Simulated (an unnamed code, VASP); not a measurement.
TePt: VASP beside the unnamed code

```
CELL_PARAMETERS angstrom
3.90143 0.00000 0.00000
-1.95071 3.37873 0.00000
0.00000 0.00000 3.80760
ATOMIC_POSITIONS crystal
Pt 0.00000 0.00000 0.00000
Te 0.66667 0.33333 0.50000
```

Change from the starting cell: volume scaled by 0.96.

Alike in both runs: task single point; functional PBE; k mesh 8 × 8 × 7; occupations fermi-dirac, width 0.05 eV; no spin polarisation.

```csv
,VASP,unnamed code
version,VASP 6.6.1,unnamed code
potentials or method,"VASP PAW PBE potentials, release 64 (Pt, Te)",unnamed-code PAW
plane-wave cutoff (eV),520,420
valence electrons in the cell,16,34
```

```tsv
	VASP	unnamed code	unnamed code less VASP
gap on the k mesh at the Fermi level (eV)	none	none	-
pressure (GPa)	-9.7	-9.6	+0.18
largest component of the traceless stress (GPa)	3.15	3.11	-0.037
```

A gap of «none» marks a metal or a gap that the smearing closes. The two sets of potentials don't hold the same shells in valence.

Spin-orbit coupling is left out, which matters for the levels of Pt, Te.

How long it took:

- unnamed code: 2.3 s of wall time on 1 thread of an Intel Xeon at 2.3 GHz, started by `dft run input.yaml --threads 1 --pin off --max-ram 3584MiB --backend cpu --events-out ev --progress --plain --runs-dir out`.

Each run was timed once on a host shared with other jobs, which can slow it. A run may also have computed things that aren't shown. The unnamed code was a development build.
